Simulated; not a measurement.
The calculation used DFT PBE, scalar-relativistic, plane waves, PAW. Settings: cutoff 420 eV, Γ-centred meshes spaced at most about 0.3 Å⁻¹, and about 0.25 Å⁻¹ or finer for metals (2π included), Gaussian smearing. No spin polarisation.

All energies are static (0 K, no zero-point motion).

Compare these two cells of GaB3As4, each relaxed at this level.

1.

```
CELL_PARAMETERS angstrom
3.53405 0.00000 0.00000
0.00000 3.53405 0.00000
0.00000 0.00000 10.27300
ATOMIC_POSITIONS crystal
Ga 0.50000 0.50000 0.00000
B 0.00000 0.00000 0.73022
B 0.00000 0.00000 0.26978
B 0.50000 0.50000 0.50000
As 0.50000 0.00000 0.84359
As 0.00000 0.50000 0.15641
As 0.50000 0.00000 0.38505
As 0.00000 0.50000 0.61495
```

2.

```
CELL_PARAMETERS angstrom
3.52771 0.00000 0.00000
-1.76386 3.05509 0.00000
0.00000 0.00000 11.90316
ATOMIC_POSITIONS crystal
Ga 0.00000 0.00000 0.25422
B 0.66667 0.33333 0.51672
B 0.66667 0.33333 0.98444
B 0.00000 0.00000 0.75094
As 0.66667 0.33333 0.15955
As 0.66667 0.33333 0.69395
As 0.00000 0.00000 0.46035
As 0.00000 0.00000 0.92783
```

Question: Which is lower in energy, and by how much?

Answer: Cell 1 is lower, by 46 meV/atom. Cell 1 has Ga and B ordered on zinc blende sites, space group P-4m2 (No. 115), 16.0 Å³/atom and a gap of 0.49 eV on its mesh; cell 2 has Ga and B ordered on wurtzite sites, space group P3m1 (No. 156), 16.0 Å³/atom and no gap. Counting As atoms around B and Ga (those within 1.25 times the shortest such distance or 1.15 times the sum of covalent radii), cell 1 and cell 2 both have Ga 4, B 4. Both come from invented guesses. Shaken at random and relaxed again, cell 1 came back.

Kohn–Sham gaps at this level usually fall short of measured ones. Cells without such a test can be saddle points.
